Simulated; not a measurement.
**What DFT gives for ZnAg**

```
CELL_PARAMETERS angstrom
4.30228 0.00000 0.00000
0.00000 4.30228 0.00000
0.00000 0.00000 3.51108
ATOMIC_POSITIONS crystal
Zn 0.00000 0.50000 0.50000
Zn 0.50000 0.00000 0.50000
Ag 0.00000 0.00000 0.00000
Ag 0.50000 0.50000 0.00000
```

Single point with PBE, no spin polarisation. Cutoff 420 eV, PAW datasets, 8×8×10 Γ-centred k mesh, fermi-dirac filling (width 0.1 eV).

Are the atoms at rest?

The forces vanish by the symmetry of the sites.

What is the formation energy?

-0.05 eV an atom against the elements' usual phases (free molecules for gases, crystals otherwise, with no correction for O₂ or N₂), too near zero to call. Relaxing would lower it.

What do density and ELF say about some of the short contacts?

Zn–Ag at 2.78 Å: least valence density 0.22 e/Å³ and ELF 0.22 there. Zn–Zn at 3.04 Å: least valence density 0.15 e/Å³ and ELF 0.28 there. Ag–Ag at 3.04 Å: least valence density 0.18 e/Å³ and ELF 0.17 there. Both are smooth PAW fields, read partly inside the augmentation spheres.

Give the Bader charges.

Bader charges in e: Zn +0.28, Ag -0.28. In the mean Zn gives up most and Ag takes most.

What does the stress say?

The pressure is -0.4 GPa (compression positive), so with the atoms held at these fractions the cell is close to zero pressure.

Is there a gap?

It is a metal, with about 1.1 states/eV a cell as the mean within 0.25 eV of the Fermi level.

Origin: a known structure type with other elements, at an estimated volume, so it need not be a known compound.

Timing: the run behind this (4 atoms in its input) took 30 s of wall time on one thread (processor not recorded). The program was a development build.
